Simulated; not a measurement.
# W, diamond: geometry optimisation

These are results of an electronic-structure code, DFT, revPBE, plane waves (420 eV) with PAW, scalar-relativistic, not measurements. The PAW files were generated under PBE, with cores re-solved for the functional.

k-point mesh 10×10×10, Fermi-Dirac smearing 0.1 eV, no spin polarisation. Cell and atoms relax.

Starting structure:

```
CELL_PARAMETERS angstrom
0.00000 2.77607 2.77607
2.77607 0.00000 2.77607
2.77607 2.77607 0.00000
ATOMIC_POSITIONS crystal
W 0.12500 0.12500 0.12500
W 0.87500 0.87500 0.87500
```

The pressure at the start is 25.2 GPa. By how much does the volume change?

From 21.39 to 25.12 Å³ per atom, 17.4 %. The final cell has a = 5.858 Å.

How much energy does the relaxation gain?

257.9 meV per atom.

Timing: the revPBE relaxation behind this (2 atoms in its input) took 4.4 s on 2 threads of Arm Neoverse V2. The host was shared with other jobs. The program was a development build.
